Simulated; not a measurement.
A free-standing GaSe-type monolayer of InSe at its r2SCAN geometry, run in a PAW code at 3 levels of theory. All values are calculated for a non-magnetic cell, which may be hypothetical.

The PBE+SOC input:
```yaml
crystal:
  lattice:
    - [4.0372197485, 0.0, 0.0]
    - [-2.0186098743, 3.4963348629, 0.0]
    - [0.0, 0.0, 33.7651760032]
  atoms:
    - { symbol: In, position: [0.3333333333, 0.6666666667, 0.3671853252] }
    - { symbol: In, position: [0.3333333333, 0.6666666667, 0.2843735471] }
    - { symbol: Se, position: [0.6666666667, 0.3333333333, 0.404573509] }
    - { symbol: Se, position: [0.6666666667, 0.3333333333, 0.2469853633] }
  periodic: [true, true, false]
kpoints:
  mp_grid: { grid: [12, 12, 1] }
  band_path:
    path:
      - [0.0, 0.0, 0.0]
      - [0.5, 0.0, 0.0]
      - [0.3333333333, 0.3333333333, 0.0]
      - [-0.09375, 0.177083, 0.0]
    npoints: 1
hamiltonian:
  xc: pbe
scf:
  occupations: { method: fixed }
  n_extra_bands: 10
magnetization:
  noncollinear: true
  spin_orbit: true
output:
  forces: true
  stress: true
  eigenvalues: true
```

Main results, then, where recorded, the levels near the gap in eV from the Fermi energy (columns number the bands from 0), one row a point of the path (Γ, M, K, (-0.094, 0.177, 0)):
```
Crystal: 4 atoms, lattice volume = 476.611 Å³
Symmetry: 12 space group operations + 12 with time reversal
Magnetic group: BNS 187.210 (UNI 1440)
```
```
Basis set: ecut = 420 eV, 9341 PW (Γ)
Bands: 68, of which v1, the nominal top of the filled ones, is band 58 counted from 1 (57 counted from 0)
k-points: 19 of 144 (time reversal used)
Free energy (F): -22140.095538 eV
Fermi energy:    -5.886836 eV
--- Forces (eV/Å), atoms counted from 1 ---
  atom   1  In      0.00000      0.00000    -0.11871
  atom   2  In      0.00000      0.00000      0.11871
  atom   3  Se      0.00000      0.00000      0.24627
  atom   4  Se      0.00000      0.00000    -0.24627
--- 2D stress c σ (N/m, compression-positive) ---
        1.356202       0.000000       0.000000
        0.000000       1.356202       0.000000
        0.000000       0.000000       0.000000
  P = ½ c Tr σ = 1.3562 N/m
```
```tsv
band_52	band_53	band_54	band_55	band_56	band_57	band_58	band_59	band_60	band_61	band_62	band_63
-0.471	-0.471	-0.395	-0.395	-0.052	-0.052	1.496	1.496	2.681	2.681	4.737	4.737
-1.547	-1.547	-1.494	-1.494	-0.950	-0.950	2.224	2.224	2.303	2.303	4.148	4.148
-1.844	-1.775	-1.380	-1.326	-1.171	-1.078	2.551	2.573	3.025	3.162	4.002	4.104
-0.921	-0.915	-0.823	-0.809	-0.012	0.000	2.386	2.408	3.632	3.651	3.966	3.997
```

PBE+SOC gives an indirect gap of 1.50 eV, from K–Γ (0.75 of the way from K) to Γ; the least direct gap is 1.55 eV at Γ.

HSE06. Against the first input these blocks differ (the band path and keys that only write files left aside):
```yaml
kpoints:
  mp_grid: { grid: [6, 6, 1] }
hamiltonian:
  xc: hse06
scf:
  occupations: { method: fixed }
  n_extra_bands: 5
```
(magnetization left out)

```
Basis set: ecut = 420 eV, 9341 PW (Γ)
Bands: 34, of which v1, the nominal top of the filled ones, is band 29 counted from 1 (28 counted from 0)
k-points: 7 of 36 (time reversal used)
Exchange kernel: α = 0.2500, screened, ω = 0.2079 Å⁻¹, Wigner–Seitz truncation, v(0) = 1046.7992 eV·Å³, q-mesh 6×6×1
hybrid outer 1: dexx = +1.701e-2 eV, tail = 1.04e-4 eV
hybrid outer 2: dexx = +9.830e-7 eV, tail = 3.92e-8 eV, Δε = 2.48e-3 eV, ΔF = 8.36e-3 eV/Å
hybrid outer 3: dexx = +3.342e-10 eV, tail = 3.61e-10 eV, Δε = 4.47e-5 eV, ΔF = 1.82e-4 eV/Å
Free energy (F): -22146.952946 eV
Fermi energy:    -6.461618 eV
--- Forces (eV/Å), atoms counted from 1 ---
  atom   1  In      0.00000      0.00000      0.06587
  atom   2  In      0.00000      0.00000    -0.06587
  atom   3  Se      0.00000      0.00000    -0.05772
  atom   4  Se      0.00000      0.00000      0.05772
--- 2D stress c σ (N/m, compression-positive) ---
       -0.106857       0.000000       0.000000
        0.000000      -0.106857       0.000000
        0.000000       0.000000       0.000000
  P = ½ c Tr σ = -0.1069 N/m
```
```tsv
band_26	band_27	band_28	band_29	band_30	band_31
-0.586	-0.586	-0.056	2.300	3.533	5.860
-1.778	-1.617	-1.002	2.918	3.111	4.967
-2.009	-1.513	-1.158	3.193	4.019	4.837
-1.009	-0.886	0.006	3.239	4.558	4.808
```

The HSE06 gap is indirect, 2.29 eV (k = (-0.094, 0.177, 0) to Γ), below the direct gap of 2.36 eV at Γ. The mean stress, -0.1 N/m, is small, and the program warns that its thresholds are loose for a hybrid's stress.

**Question.** In the first input these blocks are replaced (the band path and keys that only write files left aside):
```yaml
kpoints:
  mp_grid: { grid: [6, 6, 1] }
hamiltonian:
  xc: hf
scf:
  occupations: { method: fixed }
  n_extra_bands: 5
```
(magnetization left out)
What comes out?

**Answer.**
```
Basis set: ecut = 420 eV, 9341 PW (Γ)
Bands: 34, of which v1, the nominal top of the filled ones, is band 29 counted from 1 (28 counted from 0)
k-points: 7 of 36 (time reversal used)
Exchange kernel: α = 1.0000, full range, Wigner–Seitz truncation, v(0) = 22502.4749 eV·Å³, q-mesh 6×6×1
hybrid outer 1: dexx = +1.324e0 eV, tail = 2.21e-2 eV
hybrid outer 2: dexx = +8.854e-4 eV, tail = 1.51e-4 eV, Δε = 2.96e-2 eV, ΔF = 1.99e-1 eV/Å
hybrid outer 3: dexx = +8.401e-6 eV, tail = 6.85e-7 eV, Δε = 2.46e-3 eV, ΔF = 6.05e-3 eV/Å
hybrid outer 4: dexx = +7.150e-8 eV, tail = 1.71e-8 eV, Δε = 8.35e-5 eV, ΔF = 1.02e-3 eV/Å
hybrid outer 5: dexx = +7.553e-10 eV, tail = 3.59e-10 eV, Δε = 2.34e-5 eV, ΔF = 2.06e-4 eV/Å
Free energy (F): -21941.483910 eV
Fermi energy:    -8.801275 eV
--- Forces (eV/Å), atoms counted from 1 ---
  atom   1  In      0.00000      0.00000      0.48916
  atom   2  In      0.00000      0.00000    -0.48916
  atom   3  Se      0.00000      0.00000    -0.16070
  atom   4  Se      0.00000      0.00000      0.16070
--- 2D stress c σ (N/m, compression-positive) ---
        2.176130       0.000000       0.000000
        0.000000       2.176130       0.000000
        0.000000       0.000000       0.000000
  P = ½ c Tr σ = 2.1761 N/m
```
```tsv
band_26	band_27	band_28	band_29	band_30	band_31
-0.730	-0.730	-0.044	7.925	9.107	9.198
-2.253	-2.035	-1.148	7.994	8.861	10.458
-2.615	-2.032	-1.332	8.170	9.971	10.277
-1.238	-1.093	0.008	8.920	9.413	9.521
```
With Hartree-Fock the valence top lies at k = (-0.094, 0.177, 0) and the conduction bottom at Γ, 7.92 eV higher; the smallest vertical gap, at Γ, is 7.97 eV. The mean in-plane stress at these positions is +2.2 N/m, compression counted positive. The stress of a hybrid is loosely converged here.

Small level splittings and stresses of the hybrids carry the error of their coarser meshes.

Totals of different functionals, or with and without spin-orbit coupling, can't be compared.

Only the levels marked +SOC include spin-orbit coupling.

The meshes of the hybrids are coarse, so their gaps aren't converged to the digits shown.

Cost: 6 timed runs behind this (inputs of 4 atoms) took 19 s to 1.7 min of wall time each (median 34 s), on 2 threads of AMD EPYC 7R13 (Zen 3), plus one NVIDIA H100 GPU for 5 of the runs. For example: PBE band structure, 19 s on 2 threads; PBE relaxation, 29 s on one NVIDIA H100 GPU, with 2 threads; r2SCAN relaxation, 39 s on one NVIDIA H100 GPU, with 2 threads; HSE06 single point, 96 s on one NVIDIA H100 GPU, with 2 threads. Each time covers all that its run computed. The hosts were shared with other jobs. The program was a development build.
